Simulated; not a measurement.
Y3AlN4, ordered on the wurtzite lattice (Pm) with 8 atoms a cell, relaxed with r2SCAN. It is monoclinic, Pm (No. 6); conventional cell a = 5.091 Å, b = 3.725 Å, c = 6.610 Å, β = 90.0°, 15.67 Å³ an atom. Around Al lie 4 N at 1.86–2.12 Å; around Y lie 5 N at 2.29–2.75 Å; around Y lie 5 N at 2.19–2.75 Å; around Y lie 5 N at 2.18–2.74 Å; around N lie 1 Al at 1.86 Å and 3 Y at 2.18–2.19 Å; around N lie 5 Y at 2.24–2.75 Å; around N lie 2 Al at 2.12 Å and 3 Y at 2.35–2.75 Å; around N lie 1 Al at 1.96 Å and 4 Y at 2.29–2.74 Å.

```yaml
crystal:
  lattice:
    - [5.09149, 0.00000, 0.00211]
    - [0.00000, 3.72450, 0.00000]
    - [0.00204, 0.00000, 6.61035]
  atoms:
    - { symbol: Al, position: [0.00718, 0.00000, 0.65766] }
    - { symbol: Y, position: [0.03845, 0.50000, 0.16564] }
    - { symbol: Y, position: [0.54042, 0.50000, 0.82451] }
    - { symbol: Y, position: [0.53780, 0.00000, 0.35011] }
    - { symbol: N, position: [0.64211, 0.00000, 0.66965] }
    - { symbol: N, position: [0.57825, 0.50000, 0.16556] }
    - { symbol: N, position: [0.08013, 0.50000, 0.80131] }
    - { symbol: N, position: [0.07566, 0.00000, 0.36557] }
```

4 runs of a plane-wave code on this cell differ in the functional (and in the settings that go with it). Levels are in eV from each run's valence top; v1 is the last filled band, c1 the first empty one.

Run A, mean stress +1.4 GPa (compression positive):

| point | v4 | v3 | v2 | v1 | c1 | c2 |
| --- | --- | --- | --- | --- | --- | --- |
| Γ | -1.15 | -0.57 | -0.55 | 0.00 | 1.81 | 3.02 |
| Z | -0.81 | -0.75 | -0.69 | -0.24 | 2.37 | 2.50 |
| D | -0.80 | -0.58 | -0.35 | -0.05 | 2.59 | 2.76 |
| B | -1.16 | -0.79 | -0.61 | -0.05 | 2.85 | 3.22 |

Run B, mean stress 0.0 GPa (compression positive):

| point | v4 | v3 | v2 | v1 | c1 | c2 |
| --- | --- | --- | --- | --- | --- | --- |
| Γ | -1.18 | -0.57 | -0.55 | 0.00 | 2.21 | 3.41 |
| Z | -0.81 | -0.74 | -0.70 | -0.24 | 2.75 | 2.85 |
| D | -0.83 | -0.57 | -0.34 | -0.05 | 2.95 | 3.15 |
| B | -1.17 | -0.82 | -0.62 | -0.05 | 3.30 | 3.61 |

Run C, mean stress -1.0 GPa (compression positive):

| point | v4 | v3 | v2 | v1 | c1 | c2 |
| --- | --- | --- | --- | --- | --- | --- |
| Γ | -1.28 | -0.58 | -0.56 | 0.00 | 3.50 | 4.88 |
| Z | -0.84 | -0.78 | -0.74 | -0.31 | 4.16 | 4.25 |
| D | -0.92 | -0.60 | -0.39 | -0.10 | 4.39 | 4.62 |
| B | -1.28 | -0.82 | -0.61 | -0.08 | 4.74 | 5.01 |

Run D, mean stress -1.1 GPa (compression positive):

| point | v4 | v3 | v2 | v1 | c1 | c2 |
| --- | --- | --- | --- | --- | --- | --- |
| Γ | -1.26 | -0.57 | -0.55 | 0.00 | 2.81 | 4.15 |
| Z | -0.83 | -0.76 | -0.73 | -0.30 | 3.44 | 3.54 |
| D | -0.90 | -0.59 | -0.38 | -0.09 | 3.67 | 3.89 |
| B | -1.26 | -0.81 | -0.61 | -0.07 | 4.01 | 4.29 |

Question: Match the runs to PBE, r2SCAN, HSE06, PBE0.

Answer: A is PBE, B is r2SCAN, C is PBE0, D is HSE06. In order of the gap: PBE 1.81, r2SCAN 2.21, HSE06 2.81, PBE0 3.50 eV. The stress vanishes for r2SCAN, which relaxed the cell.

Values at 0 K without nuclear motion; spin polarisation is off, and the phase may be a hypothetical one.

The stress of a hybrid is loosely converged in these runs.

The meshes of the hybrids are coarse, so their gaps aren't converged to the digits shown.

Wall times with 8 atoms in the input: PBE band structure, 14 s; r2SCAN single point, 21 s; PBE relaxation, 52 s; r2SCAN relaxation, 59 s; HSE06 single point, 82 s; PBE0 single point, 88 s. They ran on 4 threads of Arm Neoverse V1. Launch command: `dft run input.yaml --threads 4 --pin off --max-ram 6451MiB --backend cpu --events-out ev --progress --plain --runs-dir out`. Each time covers all that its run computed. The hosts were shared with other jobs. The program was a development build.
